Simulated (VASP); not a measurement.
# C9N in VASP: notebook

One slab, C9N, is run at these levels: PBE; tasks: single point.

Program: VASP 6.6.1. These are calculated values, not measurements. Logs are shortened: lines on timing, memory, paths and dates and some standing lists are left out, and cuts for length are marked.

**1. The structure**

The cell holds a slab with vacuum, 20 atoms: a = 7.398 Å, b = 7.398 Å, c = 13.000 Å, α = 90.00°, β = 90.00°, γ = 120.00°.

The cell was built by a generator and needn't be a form met in nature.

**2. Single point, PBE**

The input, INCAR:

```
PREC = Accurate
ENCUT = 520
EDIFF = 1E-6
ISMEAR = 0
SIGMA = 0.02
LREAL = Auto
LASPH = True
NELM = 80
ALGO = Fast
ISIF = 2
LWAVE = False
LCHARG = False
GGA = PE
NBANDS = 57
```

The input, KPOINTS:

```
regular mesh
0
Gamma
  2 2 1
```

The input, POSCAR:

```
C9N
1.0
    7.3980000000      0.0000000000      0.0000000000
   -3.6990000000      6.4068560000      0.0000000000
    0.0000000000      0.0000000000     13.0000000000
C N
18 2
Direct
   -0.0002028839     -0.0055574440      0.0632836141
    0.2208208790      0.1063982104      0.0632793572
   -0.0002246174      0.3277694103      0.0632372815
    0.2208235549      0.4397601879      0.0632608640
   -0.0002192170      0.6611118451      0.0632767689
    0.2208204792      0.7730933998      0.0632913151
    0.3331012220     -0.0055573202      0.0632837301
    0.5541658813      0.1064229152      0.0632545023
    0.3331221783      0.3277803187      0.0632704698
    0.5541512309      0.4397349572      0.0632548687
    0.3331308472      0.6611108627      0.0632746569
    0.5541479580      0.7730752751      0.0632781339
    0.6664690295     -0.0055596232      0.0632555793
    0.8874782506      0.1064173542      0.0632515308
    0.6664327656      0.3277477635      0.0632252197
    0.8874888749      0.4397349453      0.0632370213
    0.6664469480      0.6610870456      0.0632961607
    0.8874989141      0.7730743506      0.0632969706
    0.7781761057      0.4237237688      0.3534423452
    0.7241672990      0.5374755769      0.3615961102
```

Potentials or basis: VASP PAW PBE potentials, release 64 (C, N).

Command:

```bash
cat potpaw_PBE.64/C/POTCAR potpaw_PBE.64/N/POTCAR > POTCAR
mpirun -np 1 vasp_std > vasp.out
```

OUTCAR:

```text
PREC = Accurate
   ENCUT = 520
   EDIFF = 1E-6
   ISMEAR = 0
   LREAL = Auto
   LASPH = True
   NELM = 80
   ISIF = 2
   GGA = PE

 ion  position               nearest neighbor table
   1  1.000  0.994  0.063-   2 1.42  18 1.42  14 1.44
   2  0.221  0.106  0.063-   1 1.42   9 1.42   7 1.44
   3  1.000  0.328  0.063-   4 1.42  14 1.42  16 1.44
   4  0.221  0.440  0.063-   3 1.42  11 1.42   9 1.44
   5  1.000  0.661  0.063-   6 1.42  16 1.42  18 1.44
   6  0.221  0.773  0.063-   5 1.42   7 1.42  11 1.44
[... 10 lines left out ...]
  17  0.666  0.661  0.063-  18 1.42  10 1.42  12 1.44
  18  0.887  0.773  0.063-  17 1.42   1 1.42   5 1.44
  19  0.778  0.424  0.353-  20 1.10
  20  0.724  0.537  0.362-  19 1.10

  LATTYP: Found a hexagonal cell.
 ALAT       =     7.3980000000
 C/A-ratio  =     1.7572316842

  Lattice vectors:

 A1 = (   7.3980000000,   0.0000000000,   0.0000000000)
 A2 = (  -3.6990000000,   6.4068560000,   0.0000000000)
 A3 = (   0.0000000000,   0.0000000000,  13.0000000000)

Analysis of symmetry for initial positions (statically):
=====================================================================
 Subroutine PRICEL returns:
 Original cell was already a primitive cell.

 Routine SETGRP: Setting up the symmetry group for a
 hexagonal supercell.

 Subroutine GETGRP returns: Found  1 space group operations
 (whereof  1 operations were pure point group operations)
 out of a pool of 24 trial point group operations.

The static configuration has the point symmetry C_1 .

Analysis of symmetry for dynamics (positions and initial velocities):
=====================================================================
 Subroutine PRICEL returns:
 Original cell was already a primitive cell.

 Routine SETGRP: Setting up the symmetry group for a
 hexagonal supercell.

 Subroutine GETGRP returns: Found  1 space group operations
 (whereof  1 operations were pure point group operations)
 out of a pool of 24 trial point group operations.

The dynamic configuration has the point symmetry C_1 .

 Subroutine INISYM returns: Found  1 space group operations
 (whereof  1 operations are pure point group operations),
 and found     1 'primitive' translations

----------------------------------------------------------------------------------------

                                     Primitive cell

  volume of cell :     616.1730

  direct lattice vectors                    reciprocal lattice vectors
     7.398000000  0.000000000  0.000000000     0.135171668  0.078041398  0.000000000
    -3.699000000  6.406856000  0.000000000     0.000000000  0.156082796  0.000000000
     0.000000000  0.000000000 13.000000000     0.000000000  0.000000000  0.076923077

  length of vectors
     7.398000000  7.398000054 13.000000000     0.156082797  0.156082796  0.076923077

  position of ions in fractional coordinates (direct lattice)
     0.999797116  0.994442556  0.063283614
     0.220820879  0.106398210  0.063279357
     0.999775383  0.327769410  0.063237282
     0.220823555  0.439760188  0.063260864
     0.999780783  0.661111845  0.063276769
     0.220820479  0.773093400  0.063291315
[... 12 lines left out ...]
     0.778176106  0.423723769  0.353442345
     0.724167299  0.537475577  0.361596110

  ion indices of the primitive-cell ions
   primitive index   ion index
                 1           1
                 2           2
                 3           3
                 4           4
                 5           5
                 6           6
[... 12 lines left out ...]
                19          19
                20          20

----------------------------------------------------------------------------------------

 KPOINTS: regular mesh

Automatic generation of k-mesh.
 Grid dimensions read from file:
 generate k-points for:    2    2    1

 Generating k-lattice:

  Cartesian coordinates                     Fractional coordinates (reciprocal lattice)
     0.067585834  0.039020699  0.000000000     0.500000000 -0.000000000  0.000000000
     0.000000000  0.078041398  0.000000000     0.000000000  0.500000000  0.000000000
     0.000000000  0.000000000  0.076923077     0.000000000  0.000000000  1.000000000

  Length of vectors
     0.078041399  0.078041398  0.076923077

  Shift w.r.t. Gamma in fractional coordinates (k-lattice)
     0.000000000  0.000000000  0.000000000

 Subroutine IBZKPT returns following result:
 ===========================================

 Found      4 irreducible k-points:

 Following reciprocal coordinates:
            Coordinates               Weight
  0.000000  0.000000  0.000000      1.000000
  0.500000  0.000000  0.000000      1.000000
  0.000000  0.500000  0.000000      1.000000
  0.500000  0.500000  0.000000      1.000000
   k-points           NKPTS =      4   k-points in BZ     NKDIM =      4   number of bands    NBANDS=     57
   number of dos      NEDOS =    301   number of ions     NIONS =     20
   total plane-waves  NPLWV = 307328
   dimension x,y,z NGX =    56 NGY =   56 NGZ =   98
   dimension x,y,z NGXF=   112 NGYF=  112 NGZF=  196
   ions per type =              18   2
   NGX,Y,Z   is equivalent  to a cutoff of  12.58, 12.58, 12.53 a.u.
   NGXF,Y,Z  is equivalent  to a cutoff of  25.17, 25.17, 25.06 a.u.
 SYSTEM =  unknown system
   PREC   = accura    normal or accurate (medium, high low for compatibility)
   ISTART =      0    job   : 0-new  1-cont  2-samecut
   ICHARG =      2    charge: 1-file 2-atom 10-const
   ISPIN  =      1    spin polarized calculation?
   LNONCOLLINEAR =      F non collinear calculations
   LSORBIT =      F    spin-orbit coupling
   LASPH  =      T    aspherical Exc in radial PAW
   ENCUT  =  520.0 eV  38.22 Ry    6.18 a.u.  13.76 13.76 24.17*2*pi/ulx,y,z
   NELM   =     80;   NELMIN=  2; NELMDL= -5     # of ELM steps
   EDIFF  = 0.1E-05   stopping-criterion for ELM
   LREAL  =      T    real-space projection
   EDIFFG = 0.1E-04   stopping-criterion for IOM
   NSW    =      0    number of steps for IOM
   IBRION =     -1    ionic relax: 0-MD 1-quasi-New 2-CG
   NFREE  =      0    steps in history (QN), initial steepest desc. (CG)
   ISIF   =      2    stress and relaxation
   ISYM   =      2    0-nonsym 1-usesym 2-fastsym
   POTIM  = 0.5000    time-step for ionic-motion
   TEBEG  =    0.0;   TEEND  =   0.0 temperature during run
   PSTRESS=    0.0 pullay stress
   NELECT =      82.0000    total number of electrons
   NUPDOWN=      -1.0000    fix difference up-down
   EMIN   =  10.00;   EMAX   =-10.00  energy-range for DOS
   EFERMI =   0.00;   METHOD = LEGACY
   ISMEAR =     0;   SIGMA  =   0.02  broadening in eV -4-tet -1-fermi 0-gaus
   EFERMI_NEDOS =   21; number of points for ismear=-14 and -15
   IALGO  =     68    algorithm
   IMIX   =      4    mixing-type and parameters
     AMIX     =   0.40;   BMIX     =  1.00
     AMIX_MAG =   1.60;   BMIX_MAG =  1.00
  volume/ion in A,a.u.               =      30.81       207.91
  Fermi-wavevector in a.u.,A,eV,Ry     =   0.835818  1.579468  9.504925  0.698592
  Thomas-Fermi vector in A             =   1.949440
   LORBIT       =      0    0 simple, 1 ext, 2 COOP (PROOUT), +10 PAW based schemes
   GGA     = PE    functional components
   LHFCALC =     F    Hartree Fock is set to
   AEXX    =    0.0000 exact exchange contribution
   IVDW    =     0    specifies the selected vdW correction
   LEPSILON=     F    determine dielectric tensor
   LRPA    =     F    only Hartree local field effects (RPA)
 non-spin polarized calculation
 RMM-DIIS sequential band-by-band and
 Gauss-broadening in eV      SIGMA  =   0.02
  energy-cutoff  :      520.00
  volume of cell :      616.17
 maximum number of plane-waves:     16651
 NGX is ok and might be reduce to    56
   NGX = 27   NGY = 27   NGZ = 49

 number of electron      82.0000001 magnetization

 Free energy of the ion-electron system (eV)
  ---------------------------------------------------
  ext. energy  EPLUGINS =         0.00000000
  ---------------------------------------------------
  free energy    TOTEN  =      -182.25371708 eV

  energy without entropy =     -182.25371708  energy(sigma->0) =     -182.25371708

 E-fermi :  -1.6938     XC(G=0):  -3.9301

 val. band max:       -1.7758271796   @ k =   0.0000   0.0000   0.0000
 cond. band min:      -1.6112191544   @ k =   0.0000   0.0000   0.0000
 fundamental gap:      0.1646080252
 Fermi energy:        -1.6937596880

 k-point     1 :       0.0000    0.0000    0.0000
  band No.  band energies     occupation
      1     -25.7847      2.00000
      2     -21.2157      2.00000
      3     -18.6359      2.00000
      4     -18.6352      2.00000
      5     -18.6319      2.00000
      6     -18.6310      2.00000
[... 45 lines left out ...]
     52       3.2783      0.00000
     53       3.2861      0.00000

 k-point     2 :       0.5000    0.0000    0.0000
  band No.  band energies     occupation
      1     -25.7846      2.00000
      2     -20.5622      2.00000
      3     -20.5617      2.00000
      4     -19.2675      2.00000
      5     -19.2671      2.00000
      6     -16.7886      2.00000
[... 45 lines left out ...]
     52       3.5917      0.00000
     53       3.7582      0.00000

 k-point     3 :       0.0000    0.5000    0.0000
  band No.  band energies     occupation
      1     -25.7846      2.00000
      2     -20.5626      2.00000
      3     -20.5611      2.00000
      4     -19.2680      2.00000
      5     -19.2676      2.00000
      6     -16.7888      2.00000
[... 45 lines left out ...]
     52       3.5862      0.00000
     53       3.9037      0.00000

 k-point     4 :       0.5000    0.5000    0.0000
  band No.  band energies     occupation
      1     -25.7846      2.00000
      2     -20.5624      2.00000
      3     -20.5581      2.00000
      4     -19.2725      2.00000
      5     -19.2717      2.00000
      6     -16.7845      2.00000
[... 45 lines left out ...]
     52       4.1937      0.00000
     53       4.6240      0.00000
 [bands above 53 left out]

------------------------ aborting loop because EDIFF is reached ----------------------------------------

  FORCE on cell =-STRESS in cart. coord.  units (eV):
  Direction    XX          YY          ZZ          XY          YZ          ZX
  --------------------------------------------------------------------------------------
  -------------------------------------------------------------------------------------
  Total        4.5064181      0.2611656     -0.1526374     -5.2498572      0.1242523     -0.1397034
  in kB       11.7176204      0.6790847     -0.3968887    -13.6507159      0.3230816     -0.3632577
  external PRESSURE =       3.9999388 kB  Pullay stress =       0.0000000 kB

 VOLUME and BASIS-vectors are now :
 -----------------------------------------------------------------------------
  energy-cutoff  :      520.00
  volume of cell :      616.17
      direct lattice vectors                 reciprocal lattice vectors
     7.398000000  0.000000000  0.000000000     0.135171668  0.078041398  0.000000000
    -3.699000000  6.406856000  0.000000000     0.000000000  0.156082796  0.000000000
     0.000000000  0.000000000 13.000000000     0.000000000  0.000000000  0.076923077

 POSITION                                       TOTAL-FORCE (eV/Angst)
 -----------------------------------------------------------------------------------
      3.71806      6.37125      0.82269        -0.011708      0.006076      0.003027
      1.24007      0.68168      0.82263         0.005222      0.014408      0.000003
      6.18392      2.09997      0.82208        -0.000253      0.012699      0.003698
      0.00698      2.81748      0.82239         0.009073     -0.010868     -0.003222
      4.95093      4.23565      0.82260        -0.006050     -0.001472      0.004451
     -1.22604      4.95310      0.82279         0.015317     -0.006936      0.001900
[... 12 lines left out ...]
      4.18959      2.71474      4.59475         1.271674     -1.128058     -0.166153
      3.36927      3.44353      4.70075        -1.271747      1.129477      0.163427
 -----------------------------------------------------------------------------------
    total drift:                               -0.004049      0.001205      0.046607

  FREE ENERGIE OF THE ION-ELECTRON SYSTEM (eV)
  ---------------------------------------------------
  free  energy   TOTEN  =      -182.2537170780 eV

  energy  without entropy=     -182.2537170775  energy(sigma->0) =     -182.25371708
```

Wall time 4.4 min (1 thread of Intel Xeon Platinum 8488C (Sapphire Rapids), shared host); peak memory 0.67 GiB.

Results:

```yaml
Free_energy: -182.2537 eV
Largest_force: 1.709 eV/Å
Band_gap_on_the_k_mesh: 0.16 eV, direct
```

Forces in eV/Å, atoms in the order of the input:
```
C   -0.012  0.006  0.003
C    0.005  0.014  0.000
C    0.000  0.013  0.004
C    0.009 -0.011 -0.003
C   -0.006 -0.001  0.004
C    0.015 -0.007  0.002
C    0.000  0.002  0.002
C    0.010 -0.018  0.005
C   -0.014  0.001 -0.005
C    0.003 -0.014 -0.001
C   -0.018  0.000  0.002
C    0.010 -0.006  0.001
C   -0.018  0.002 -0.009
C    0.020 -0.002  0.001
C   -0.003  0.016  0.001
C    0.004 -0.003  0.001
C   -0.011  0.007  0.001
C    0.005 -0.001 -0.006
N    1.272 -1.128 -0.166
N   -1.272  1.129  0.163
```

Levels at points of the mesh, in eV from the valence-band top:
| k point | band 37 | band 38 | band 39 | band 40 | band 41 | band 42 | band 43 | band 44 | band 45 | band 46 |
| --- | --- | --- | --- | --- | --- | --- | --- | --- | --- | --- |
| (0.00, 0.00, 0.00) | -4.53 | -3.15 | -2.78 | 0.00 | 0.00 | 0.16 | 0.17 | 2.32 | 2.34 | 3.32 |
| (0.50, 0.00, 0.00) | -2.62 | -2.61 | -2.54 | -2.54 | -2.23 | 1.68 | 2.32 | 2.33 | 2.54 | 2.54 |
| (0.00, 0.50, 0.00) | -2.62 | -2.62 | -2.54 | -2.53 | -2.24 | 1.70 | 2.31 | 2.32 | 2.53 | 2.53 |
| (0.50, 0.50, 0.00) | -2.57 | -2.57 | -2.56 | -2.56 | -2.36 | 1.90 | 2.31 | 2.34 | 2.58 | 2.58 |

Caveat: the k mesh is coarse (spacing up to 0.49 Å⁻¹), so the values aren't converged; the standard files for N, O and F lose accuracy on very short bonds.

(Part 1 of 2 ends here.)
